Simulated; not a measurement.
AlGaN2 as one 4-atom ordering (R3m) on the zincblende lattice, relaxed with r2SCAN, was run under altered settings. All numbers are computed, without spin polarisation but where a row says otherwise.

```
CELL_PARAMETERS angstrom
1.56772 0.90513 5.12016
-1.56772 0.90513 5.12016
0.00000 -1.81025 5.12016
ATOMIC_POSITIONS crystal
Al 0.00026 0.00026 0.00026
Ga 0.49980 0.49980 0.49980
N 0.37234 0.37234 0.37234
N 0.87760 0.87760 0.87760
```

The base run's other keys:
```yaml
kpoints:
  mp_grid: { grid: [4, 4, 4] }
hamiltonian:
  xc: hse06
scf:
  occupations: { method: fixed }
  n_extra_bands: 5
```

It takes 15 iterations with 845 plane waves at 420 eV and 13 k points, and leaves a mean stress of -0.29 GPa. The gap over this mesh is 4.023 eV.

Outcomes, with energy and stress as changes against the base:
```tsv
setting	outcome	ΔF (meV/atom)	Δ mean stress (GPa)	gap on the mesh (eV)	iterations
PBE hybrid, exx coeff 0.35, omega 0.1 1/Å	converged	–	-2.4	5.055	16
PBE hybrid, exx coeff 0.05, unscreened	converged	–	+4.5	3.100	11
basis.ecutwfc: 750	converged	-3.4	0.0	4.025	15
scf.mixing.ndim: 2	converged	0.0	0.0	4.024	16
```
A dash marks a value that wasn't obtained or can't be compared. Stress is positive in compression.

- PBE hybrid, exx coeff 0.35, omega 0.1 1/Å. That is 35 % exact exchange, screened with ω = 0.1 1/Å, against HSE06's 25 % screened at 0.208 1/Å. The mean stress moves by -2.4 GPa and the gap on the mesh by +1.032 eV (to 5.055). Totals of different functionals aren't comparable. The program warns that on this mesh the truncation of the exchange isn't bounded, so part of the change can be an error of the mesh.
- PBE hybrid, exx coeff 0.05, unscreened. That is 5 % exact exchange, at all ranges, against HSE06's 25 % screened at 0.208 1/Å. The mean stress moves by +4.5 GPa and the gap on the mesh by -0.924 eV (to 3.100). Totals of different functionals aren't comparable.
- basis.ecutwfc: 750. 1973 plane waves in place of 845. The free energy moves by -3.4 meV an atom, the mean stress by 0.0 GPa and the gap on the mesh by +0.002 eV (to 4.025). The base cutoff was converged to that degree.

Within 1 meV an atom, 0.1 GPa and 0.005 eV of the base stay: scf.mixing.ndim: 2.

The program warns that its thresholds are loose for a hybrid's stress.

The meshes of the hybrids are coarse, so their gaps aren't converged to the digits shown.

Timing: 5 timed runs behind this (inputs of 4 atoms) took 15 to 40 s of wall time each (median 17 s), on 4 threads (processor not recorded). Of these: HSE06 single point, 17 s. Launch command: `dft run input.yaml --threads 4 --pin off --max-ram 3686MiB --backend cpu --events-out ev --progress --plain --runs-dir out`. The program was a development build.
